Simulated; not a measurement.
C started in the widest void in zincblende AlN, 65 atoms, charge −1

Level of theory: DFT, PBEsol, PAW, plane waves.

Command:

```sh
dft run in.yaml --threads 7 --pin off --max-ram 13300MiB --runs-dir r --events-out ev --progress --plain
```

The input less its lattice and atoms (starting moments on atoms near the defect: 1 μB in all):

```yaml
crystal:
  symmetry: { detect: false }
kpoints:
  mp_grid: { grid: [1, 1, 1], shift: [0.25, 0.25, 0.25] }
hamiltonian:
  xc: pbesol
total_charge: -1
magnetization:
  spin_polarized: true
scf:
  occupations: { method: fermi_dirac, width: 0.01 }
relax:
  f_tol: 0.03
  max_steps: 80
  escape_saddle: false
  adjacent_minimum: "off"
output:
  forces: true
  eigenvalues: true
  populations: true
  charged_corrections: { epsilon: 8.5 }
```

Start:

```xyz
65
Lattice="8.7554 0.0000 0.0000 0.0000 8.7554 0.0000 0.0000 0.0000 8.7554" Properties=species:S:1:pos:R:3 pbc="T T T"
Al    8.7488    0.0066    0.0053
Al    8.7524    0.0287    4.3747
Al    0.0437    4.4078    0.0197
Al    0.0005    4.3746    4.3827
Al    4.3665    8.7250    0.0249
Al    4.3584    0.0082    4.3770
Al    4.3848    4.3723    8.7403
Al    4.3742    4.3941    4.3817
Al    2.1787    2.2012    8.7509
Al    2.2162    2.1844    4.3740
Al    2.2010    6.5545    0.0102
Al    2.1878    6.5501    4.3987
Al    6.5765    2.1820    0.0227
Al    6.5574    2.2049    4.3620
Al    6.5790    6.5390    0.0512
Al    6.6106    6.5506    4.3836
Al    2.1687    8.7221    2.1866
Al    2.1958    0.0085    6.5917
Al    2.2158    4.3822    2.1635
Al    2.1726    4.4126    6.5421
Al    6.5545    0.0036    2.1841
Al    6.5691    0.0214    6.5948
Al    6.5621    4.3937    2.1690
Al    6.5513    4.3646    6.6122
Al    8.7460    2.2048    2.2159
Al    0.0283    2.2219    6.5525
Al    0.0395    6.5620    2.2381
Al    8.7498    6.5219    6.5594
Al    4.4112    2.2046    2.1914
Al    4.4051    2.1925    6.5581
Al    4.4017    6.5159    2.1884
Al    4.3627    6.5868    6.5831
N     1.1041    1.0910    1.1079
N     1.0768    1.1151    5.4631
N     1.0806    5.4431    1.0962
N     1.0637    5.4597    5.4598
N     5.5002    1.0849    1.1151
N     5.5095    1.0603    5.4734
N     5.5033    5.4746    1.1398
N     5.4734    5.4742    5.4971
N     3.2826    3.2928    1.0897
N     3.2771    3.2972    5.4892
N     3.2788    7.6439    1.1264
N     3.2613    7.6353    5.4640
N     7.6593    3.2925    1.1311
N     7.6568    3.3034    5.5069
N     7.6533    7.6834    1.0859
N     7.6846    7.6703    5.4709
N     3.2993    1.0636    3.2915
N     3.2520    1.0943    7.6429
N     3.2881    5.4687    3.2931
N     3.3037    5.4807    7.6540
N     7.6820    1.1103    3.2845
N     7.6531    1.0891    7.6712
N     7.6629    5.4992    3.2665
N     7.6643    5.4384    7.6621
N     1.0872    3.2571    3.3035
N     1.0910    3.2895    7.6991
N     1.0924    7.6715    3.3246
N     1.0655    7.6240    7.6572
N     5.4849    3.2768    3.2427
N     5.4493    3.2743    7.6590
N     5.4537    7.6556    3.2789
N     5.4884    7.6261    7.6743
C     3.3182    3.2594    3.3071
```

Steps:

```json
{"step": "start", "energy less the first (eV)": "0.000", "largest force component (eV/Å)": "3.216"}
{"step": "1", "energy less the first (eV)": "-1.526", "largest force component (eV/Å)": "1.804"}
{"step": "2", "energy less the first (eV)": "-2.160", "largest force component (eV/Å)": "0.066"}
{"step": "3", "energy less the first (eV)": "-2.160", "largest force component (eV/Å)": "0.121"}
{"step": "4", "energy less the first (eV)": "-2.162", "largest force component (eV/Å)": "0.024"}
{"step": "5", "energy less the first (eV)": "-2.162", "largest force component (eV/Å)": "0.024"}
```

A structure on the way, about -1.53 eV from the start:

```
Al N C
1.0
     8.75544    0.00000    0.00000
     0.00000    8.75544    0.00000
     0.00000    0.00000    8.75544
Al N C
32 32 1
Direct
  0.99909 0.99994 0.00065
  0.99987 0.00062 0.50089
  0.00302 0.50252 0.00145
  0.99784 0.50040 0.50238
  0.50017 0.99796 0.00212
  0.50041 0.99670 0.50064
  0.50104 0.50008 0.99539
  0.49873 0.50201 0.50066
  0.24842 0.25011 0.99715
  0.25088 0.24949 0.50033
  0.25005 0.74989 0.00053
  0.24960 0.75294 0.50282
  0.75180 0.24843 0.00146
  0.75282 0.24905 0.49987
  0.75063 0.74926 0.00283
  0.75328 0.74924 0.50107
  0.24836 0.99546 0.24918
  0.25037 0.00034 0.75258
  0.25262 0.49975 0.24876
  0.24863 0.50266 0.75215
  0.74961 0.99959 0.24852
  0.75033 0.00147 0.75122
  0.75262 0.50171 0.24739
  0.75049 0.49996 0.75325
  0.99604 0.24962 0.25143
  0.00110 0.25103 0.74940
  0.00156 0.74911 0.25333
  0.00001 0.74798 0.75025
  0.50258 0.25149 0.25118
  0.50228 0.25015 0.75411
  0.50332 0.75017 0.24928
  0.50071 0.75114 0.75124
  0.12578 0.12407 0.12562
  0.12312 0.12558 0.62569
  0.12399 0.62278 0.12527
  0.12376 0.62442 0.62561
  0.62730 0.12470 0.12661
  0.62660 0.12319 0.62646
  0.62754 0.62576 0.12775
  0.62602 0.62464 0.62658
  0.37510 0.37631 0.11652
  0.37440 0.37559 0.63546
  0.37458 0.87419 0.12473
  0.37424 0.87314 0.62763
  0.87501 0.37528 0.12541
  0.87482 0.37579 0.62949
  0.87462 0.87592 0.12372
  0.87662 0.87488 0.62561
  0.37610 0.11404 0.37735
  0.37283 0.12224 0.87474
  0.37530 0.63423 0.37561
  0.37655 0.62849 0.87504
  0.87693 0.12251 0.37536
  0.87410 0.12309 0.87588
  0.87506 0.62832 0.37486
  0.87567 0.62387 0.87552
  0.11538 0.37277 0.37722
  0.12220 0.37474 0.87799
  0.12286 0.87525 0.37660
  0.12296 0.87295 0.87541
  0.63479 0.37387 0.37266
  0.62673 0.37489 0.87527
  0.62710 0.87468 0.37443
  0.62611 0.87367 0.87560
  0.37701 0.37250 0.37772
```

End:

```
Al N C
1.0
     8.75544    0.00000    0.00000
     0.00000    8.75544    0.00000
     0.00000    0.00000    8.75544
Al N C
32 32 1
Direct
  0.00006 0.99943 0.00049
  0.99967 0.99904 0.50089
  0.99971 0.49983 0.00014
  0.99578 0.50121 0.50226
  0.50047 0.99907 0.00011
  0.50183 0.99516 0.50225
  0.50187 0.50124 0.99622
  0.50131 0.50072 0.50167
  0.24891 0.24828 0.99635
  0.24905 0.24849 0.50221
  0.25032 0.75042 0.00011
  0.24881 0.75415 0.50220
  0.75108 0.24970 0.00008
  0.75479 0.24820 0.50218
  0.75072 0.75009 0.00036
  0.75092 0.75029 0.50075
  0.24891 0.99532 0.24935
  0.25029 0.99902 0.75150
  0.24927 0.50103 0.24964
  0.24882 0.50113 0.75520
  0.75106 0.99905 0.25072
  0.75070 0.99934 0.75112
  0.75476 0.50117 0.24923
  0.75091 0.49973 0.75133
  0.99593 0.24830 0.24934
  0.99965 0.24967 0.75151
  0.99969 0.75041 0.25073
  0.99994 0.75008 0.75113
  0.50174 0.24861 0.24953
  0.50175 0.24823 0.75521
  0.50180 0.75414 0.24923
  0.50035 0.75027 0.75133
  0.12476 0.12414 0.12522
  0.12388 0.12324 0.62762
  0.12400 0.62640 0.12447
  0.12459 0.62556 0.62666
  0.62706 0.12331 0.12442
  0.62616 0.12398 0.62665
  0.62619 0.62559 0.12503
  0.62680 0.62617 0.62726
  0.37551 0.37487 0.10691
  0.37541 0.37481 0.64472
  0.37546 0.87489 0.12218
  0.37535 0.87474 0.62968
  0.87550 0.37484 0.12218
  0.87534 0.37471 0.62971
  0.87548 0.87482 0.12486
  0.87536 0.87474 0.62694
  0.37544 0.10591 0.37600
  0.37547 0.12105 0.87594
  0.37548 0.64369 0.37594
  0.37535 0.62858 0.87580
  0.87549 0.12105 0.37595
  0.87543 0.12373 0.87595
  0.87535 0.62857 0.37582
  0.87539 0.62581 0.87586
  0.10650 0.37482 0.37605
  0.12168 0.37485 0.87595
  0.12169 0.87487 0.37594
  0.12438 0.87479 0.87596
  0.64430 0.37484 0.37593
  0.62919 0.37472 0.87581
  0.62919 0.87476 0.37583
  0.62644 0.87476 0.87583
  0.37497 0.37416 0.37555
```

Self-consistency was reached.

Time: 47 s of wall time on 7 threads of a Neoverse-V2 processor, on a host shared with other runs; peak host memory 1.8 GiB.

**Question.** How much energy did the relaxation gain, and which atom moved most?

**Answer.** 2.16 eV in 5 steps, from a start with small random displacements (neighbours that lie too close to an added atom are first pushed off); atom 51 (N) moved 0.17 Å, the median atom 0.04 Å (drift of the whole cell removed).

The moment started at 1 μB and ended at 3.0 μB; no other spin state is shown. The one k point has no symmetry partners, which can distort the end along one axis.
